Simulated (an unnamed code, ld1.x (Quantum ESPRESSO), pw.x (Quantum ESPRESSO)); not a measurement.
**Equation-of-state test of one RRKJ potential (Be (Z = 4))**

ld1.x (Quantum ESPRESSO) 7.5 input, shortened:

```
&input
   title='Be', zed=4., rel=1, dft='PBE', iswitch=3,
   config='[He] 2s1.5 2p0.5 3d-2'
 /
 &inputp
   pseudotype=2, tm=.false., lloc=0,
   nlcc=.true., new_core_ps=.true., rcore=1.80
 /
3
2P  2  1   0.50   0.00  4.20  4.20  0.0
3D  3  2  -2.00   0.20  3.85  3.85  0.0
2S  1  0   1.50   0.00  1.80  1.80  0.0
 &test
   configts(1)='2s1.5 2p0.5'
 /
```

Atomic tests: cutoffs needed: 10 Ry and 18 Ry (the cutoffs (Ry, on a coarse ladder) from which the occupation-weighted sum of valence levels, in a spherical-Bessel basis at the reference potential, stays within 10 and 1 mRy of its value at 400 Ry); ghost test: no extra level below or beside the all-electron valence levels (p, d, s, f tested) (spherical-Bessel basis up to 400 Ry, 20 bohr box); largest excitation error: -162 meV (all-electron minus pseudo) for 2s0 2p1, out of 6 test configurations.

Crystal test: fcc Be in pw.x 7.5, no spin, 18³ k-points, Fermi–Dirac smearing 0.01 Ry, cutoffs 50/200 Ry. The reference is all-electron LAPW (unnamed code) with the same functional, mesh and smearing; V0 and B0 come from Birch–Murnaghan fits to the pressures at five volumes. Errors are pseudo minus all-electron; Δ is the rms difference of the E(V) curves that follow from these fits, minima aligned, over ±6 % about the mean V0. Mesh and smearing are coarse, so the numbers serve the comparison and aren't converged zero-temperature values; the lattice is a test structure that the element need not adopt.

```csv
V (Å³/atom),P all-electron (GPa),P pseudo (GPa)
7.518,6.22,-72.15
7.716,2.75,-70.27
7.914,-0.36,-68.37
8.112,-3.15,-66.47
8.310,-5.65,-64.60
```

All-electron: a0 = 3.160 Å (V0 = 7.89 Å³/atom), B0 = 119.0 GPa.

Pseudopotential: mean pressure error (GPa): -68.34. The pressure does not cross zero within the volumes sampled, so no fit is given. The largest radius (4.20 bohr) exceeds half the bond length (2.11 bohr), so the spheres overlap, which is one possible source of error among others. This is a poor potential for the solid. The pseudo pressure rises with volume over the whole range, a mechanical instability.

Problem. At the middle volume, how do free energy and pressure move when the wave cutoff is lowered (ecutrho kept at four times it)?

Solution.

```
cutoff (Ry)  shift of F (meV/atom)  shift of P (GPa)
         22                   +7.8             +0.01
         30                   +2.8             -0.17
         40                   +0.2             -0.04
```

The run at the middle volume (195 k-points, 5 iterations) took about 3.1 s on one core of a shared host (Neoverse-V1, 32 threads, 247 GiB, load 28).
